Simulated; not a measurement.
A generator proposed this cell of AlGa2N2.

```cif
data_structure
_symmetry_space_group_name_H-M 'P-3m1'
_symmetry_Int_Tables_number 164
_cell_length_a 3.4356
_cell_length_b 3.4356
_cell_length_c 5.9718
_cell_angle_alpha 90.000
_cell_angle_beta 90.000
_cell_angle_gamma 120.000
_cell_volume 61.05
loop_
_atom_site_label
_atom_site_type_symbol
_atom_site_symmetry_multiplicity
_atom_site_Wyckoff_symbol
_atom_site_fract_x
_atom_site_fract_y
_atom_site_fract_z
_atom_site_occupancy
Al1 Al 1 b 0.00000 0.00000 0.50000 1
Ga1 Ga 2 d 0.66667 0.33333 0.13796 1
N1 N 2 d 0.66667 0.33333 0.76156 1
```

All numbers below come from DFT PBE, scalar-relativistic, plane waves, PAW. Settings: cutoff 420 eV, Γ-centred mesh 6×6×4 on the computed 5-atom cell, Gaussian smearing of 0.10 eV; no spin polarisation.

Formation energies are uncorrected and refer to the elements' standard structures at the same level (N₂ as a molecule).

Task: What does a single point on this coarse mesh give?

Result: The pressure is 13.1 GPa (the mean over three directions, positive in compression), the largest force is 1.46 eV/Å, and the energy is +0.67 eV/atom against the elements. The shortest distance is 2.07 Å.

Task: How much does it gain on relaxing, and where does it end?

Result: Relaxing gains about 0.55 eV/atom (the start's value is from the coarse mesh, so the gain is rough) in 26 ionic steps and ends at +0.11 eV/atom on the finer mesh. The symmetry stays P-3m1 (No. 164). The volume per atom grows by 30.0 %, from 12.2 to 15.9 Å³. The shortest distance goes from 2.07 Å (Ga–N) to 1.87 Å (Ga–N). The ratio c/a of the conventional cell changes by a factor of 1.54. Conventional cell: a = 3.244 Å, c = 8.707 Å. Al has 6 Al at 3.24 Å, 6 Ga at 3.60 Å and 6 N at 3.61 Å; Ga has 3 N at 1.87 Å, 1 N at 2.55 Å, 9 Ga at 3.18–3.24 Å and 3 Al at 3.60 Å; N is surrounded by 3 Ga at 1.87 Å, 1 Ga at 2.55 Å, 9 N at 3.16–3.24 Å and 3 Al at 3.61 Å.

The last run used a 12×12×6 mesh (in the run's order of axes) for its 5-atom cell and Gaussian smearing of 0.10 eV. Weakly bound directions are ill-defined at this level, which has no dispersion term. An odd number of electrons in the primitive cell allows no gap without spin; a larger cell or a magnetic state could open one. The relaxation can't lower the symmetry of the start. A structure relaxed within its symmetry needn't be a true minimum. Another cell of AlGa2N2 relaxed alike, in R-3m, lies 86 meV/atom lower, so this cell isn't the stable form at this level.

Wall times with 5 atoms in the input, where recorded: PBE single point (3 runs), 5 to 16 s each; PBE cell relaxation (3 runs), 92 s to 5.8 min each. They ran on one thread of Intel Xeon at 2.5 GHz (Skylake/Cascade Lake). Launch command: `dft run input.yaml --threads 1 --pin off --max-ram 2560MiB --backend cpu --events-out ev --progress --plain --runs-dir out`. Each time covers all that its run computed. The hosts were shared, and the program was a development build.
